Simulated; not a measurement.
**Ligand exchange: SiH2(CH3)(OH) + C4H10O → SiH(CH3)(OH)2 + C4H10**

Species: SiH2(CH3)(OH), singlet; C4H10O (tert-butanol) `CC(C)(C)O`, singlet; SiH(CH3)(OH)2, singlet; C4H10 `CC(C)C`, singlet. The partners trade H for OH: Si–H and C–OH bonds give way to Si–OH and C–H.

Shapes, held fixed at every level: PBE0-D4/def2-TZVP. Flexible molecules stand in one conformer, not always the lowest. Programs: an electronic-structure code. Electronic energies: no zero-point or thermal term.

```
               level                    kind  ΔE (kJ/mol)  less CCSD(T)/CBS estimate core time (sum over the molecules)
       HF/def2-TZVPP            Hartree–Fock       -183.4                       -4.8                                  –
  PBE0-D4/def2-TZVPP           global hybrid       -174.2                       +4.4                               38 s
  wB97X-V/def2-TZVPP  range-separated hybrid       -172.5                       +6.1                               87 s
    CCSD(T)/def2-SVP   coupled cluster or CI       -154.2                      +24.4                               78 s
  CCSD(T)/def2-TZVPP   coupled cluster or CI       -176.8                       +1.8                            5.9 min
     CCSD/def2-TZVPP   coupled cluster or CI       -178.8                       -0.2                                  –
CCSD(T)/CBS estimate   coupled cluster or CI       -178.6                        0.0                              8 min
```

The highest level, CCSD(T)/CBS estimate, gives ΔE = -178.6 kJ/mol; the levels span -183.4 to -154.2. The column of differences is taken from that level and isn't an error. No measured value is set beside it here. The CBS estimate extrapolates MP2 from def2-TZVPP and def2-QZVPP and adds CCSD(T) − MP2 in the triple-zeta set, cores frozen. Core time is wall time times threads, on shared x86 and Arm servers, and rough.

Wall times, where recorded: PBE0-D4/def2-TZVPP single point (4 runs, 9 to 15 atoms), 1.4 to 6 s each; CCSD(T)/def2-SVP single point (4 runs, 9 to 15 atoms), 2 to 12 s each; wB97X-V/def2-TZVPP single point (4 runs, 9 to 15 atoms), 3.3 to 13 s each; CCSD(T)/def2-TZVPP single point (4 runs, 9 to 15 atoms), 37 s to 17 min each; PBE0-D4/def2-TZVP vibrational analysis (3 runs, 9 to 14 atoms), 83 s to 2.1 min each. They ran on 2 to 4 threads of Arm Neoverse V1 or Intel Xeon 6975P-C (where recorded). Each time covers all that its run computed. Some hosts were shared, and the program was a development build.
